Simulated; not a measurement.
The calculation used an electronic-structure code, DFT PBE, scalar-relativistic, plane waves, PAW. Settings: cutoff 420 eV, Γ-centred meshes spaced at most about 0.3 Å⁻¹ (2π included), Gaussian smearing. No spin polarisation in the final relaxations.

All energies are static (0 K, no zero-point motion).

Compare these two cells of Be3Zn2O5, each relaxed at this level.

A.

```
CELL_PARAMETERS angstrom
1.37802 0.79560 11.67008
-1.37802 0.79560 11.67008
0.00000 -1.59120 11.67008
ATOMIC_POSITIONS crystal
Be 0.39308 0.39308 0.39308
Be 0.00000 0.00000 0.00000
Be 0.60692 0.60692 0.60692
Zn 0.20532 0.20532 0.20532
Zn 0.79468 0.79468 0.79468
O 0.50000 0.50000 0.50000
O 0.08829 0.08829 0.08829
O 0.69643 0.69643 0.69643
O 0.30357 0.30357 0.30357
O 0.91171 0.91171 0.91171
```

B.

```
CELL_PARAMETERS angstrom
1.37733 0.79520 11.66794
-1.37733 0.79520 11.66794
0.00000 -1.59041 11.66794
ATOMIC_POSITIONS crystal
Be 0.69661 0.69661 0.69661
Be 0.30339 0.30339 0.30339
Be 0.50000 0.50000 0.50000
Zn 0.09823 0.09823 0.09823
Zn 0.90177 0.90177 0.90177
O 0.39185 0.39185 0.39185
O 0.00000 0.00000 0.00000
O 0.60815 0.60815 0.60815
O 0.19543 0.19543 0.19543
O 0.80457 0.80457 0.80457
```

Question: Which form is favoured at zero pressure, and by what margin per atom?

Answer: B is lower, by 5 meV/atom. A has Be and Zn ordered on rock salt sites, space group R-3m (No. 166), 7.7 Å³/atom and a gap of 2.62 eV on its mesh; B has Be and Zn ordered on rock salt sites, space group R-3m (No. 166), 7.7 Å³/atom and a gap of 3.20 eV. Counting O atoms around Be and Zn (those within 1.25 times the shortest such distance or 1.15 times the sum of covalent radii), A and B both have Be 6, Zn 6. Both come from invented guesses. A third cell relaxed alike, in I4/mmm, lies 5 meV/atom below the lower of the two.

Kohn–Sham gaps at this level usually fall short of measured ones. Cells relaxed within their symmetry can be saddle points.

Timing: 3 of the runs behind this (PBE cell relaxation; inputs of 10 atoms) needed 3.7 to 13 min of wall time each, on one thread of Intel Xeon at 2.5 GHz (Skylake/Cascade Lake). Launch command: `dft run input.yaml --threads 1 --pin off --max-ram 2560MiB --backend cpu --events-out ev --progress --plain --runs-dir out`. The hosts were shared, and the program was a development build.
